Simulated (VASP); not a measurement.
The system is GePd.

```
Ge Pd
1.0
     3.17167    0.00000    0.00000
     0.00000    3.17167    0.00000
     0.00000    0.00000    3.17167
Ge Pd
1 1
Cartesian
  0.0000 0.0000 0.0000
  1.5858 1.5858 1.5858
```

The cell was built by a generator and needn't be a form met in nature.

Base run:

```yaml
Program: VASP 6.6.1
Functional: PBE
Potentials_or_basis: VASP PAW PBE potentials, release 64 (Ge_d, Pd)
Cutoff: 520 eV
k_mesh: 8 × 8 × 8
Occupations: fermi-dirac, width 0.05 eV
Spin: no spin polarisation
Hubbard_terms: Pd d U = 8 eV
```

Its results: band gap on the k mesh none (metal or under the smearing width); pressure -8.9 GPa.

**Question.** The run is repeated on the same cell with these changes: hubbard terms from Pd d U = 8 eV to Pd d U = 6 eV. What comes out?

**Answer.** Band gap on the k mesh none (metal or under the smearing width); pressure -5.5 GPa.

Caveats: U without spin polarisation on a metal has little footing; the U is typed as a test and isn't derived for this compound.

Run times: of two timed runs behind this (PBE+U single point; inputs of 2 atoms), the shorter needed 6.7 s of wall time and the longer 7.1 s, on one MPI rank of Intel Xeon Platinum 8488C (Sapphire Rapids). Launch command: `mpirun -np 1 vasp_std > vasp.out`. The hosts were shared with other jobs, which can slow a run.
